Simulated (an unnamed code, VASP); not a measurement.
## BeSe in VASP and in the unnamed code

File POSCAR:

```
BeSe
1.0
    0.0000000000      2.5810353763      2.5810353763
    2.6076200407      0.0000000000      2.5810353763
    2.6076200407      2.5810353763      0.0000000000
Be Se
1 1
Direct
    0.0000000000      0.0000000000      0.0000000000
    0.2500000000      0.2500000000      0.2500000000
```

File INCAR.step1:

```
PREC = Accurate ; ENCUT = 520
ISMEAR = 0 ; SIGMA = 0.01
LREAL = False ; LASPH = True
NELM = 100 ; NBANDS = 11
GGA = PE ; ALGO = Normal
EDIFF = 1E-4 ; LWAVE = True
LCHARG = False
```

INCAR.step2

```
PREC = Accurate ; ENCUT = 520
EDIFF = 1E-6 ; ISMEAR = 0
SIGMA = 0.01 ; LREAL = False
LASPH = True ; NELM = 100
ALGO = Normal ; ISIF = 2
LWAVE = False ; LCHARG = True
METAGGA = R2SCAN ; LMIXTAU = True
LELF = True ; LVHAR = True
NBANDS = 11 ; ISTART = 1
```

File KPOINTS:

```
Automatic mesh
0
Gamma
  8 8 8
```

Input for the unnamed code:

```yaml
crystal:
  lattice:
    - [0.0, 2.5810353763, 2.5810353763]
    - [2.6076200407, 0.0, 2.5810353763]
    - [2.6076200407, 2.5810353763, 0.0]
  atoms:
    - { symbol: Be, position: [0.0, 0.0, 0.0] }
    - { symbol: Se, position: [0.25, 0.25, 0.25] }
kpoints:
  mp_grid: { grid: [8, 8, 8] }
  band_path:
    path:
      - [0.0, 0.0, 0.0]
      - [-0.5, -0.5, 0.0]
      - [-0.375, -0.375, 0.25]
      - [-0.375, 0.0, 0.375]
      - [0.0, 0.0, 0.5]
      - [-0.5, -0.25, 0.25]
    npoints: 1
hamiltonian:
  xc: r2scan
scf:
  occupations: { method: fixed }
  n_extra_bands: 4
output:
  forces: true
  stress: true
  eigenvalues: true
```

Change from the starting cell: uniaxial_x strain +1.0%.

Alike in both runs: task single point; functional r2SCAN; k mesh 8 × 8 × 8; no spin polarisation.

|  | VASP | unnamed code |
| --- | --- | --- |
| version | VASP 6.6.1 | unnamed code |
| potentials or method | VASP PAW PBE potentials, release 64 (Be, Se) | plane waves, PAW |
| plane-wave cutoff (eV) | 520 | 500 |
| occupations | gaussian, width 0.01 eV | fixed |
| valence electrons in the cell | 8 | 18 |

```csv
,VASP,unnamed code,unnamed code less VASP
gap on the k mesh at the Fermi level (eV),3.10,3.10,+0.001
pressure (GPa),-0.6,-0.8,-0.25
largest component of the traceless stress (GPa),0.56,0.57,+0.006
```

The two sets of potentials don't hold the same shells in valence.

Caveats: the PAW data sets were made with another functional, which shifts forces and pressure a little (VASP). A k mesh can miss the band edges.
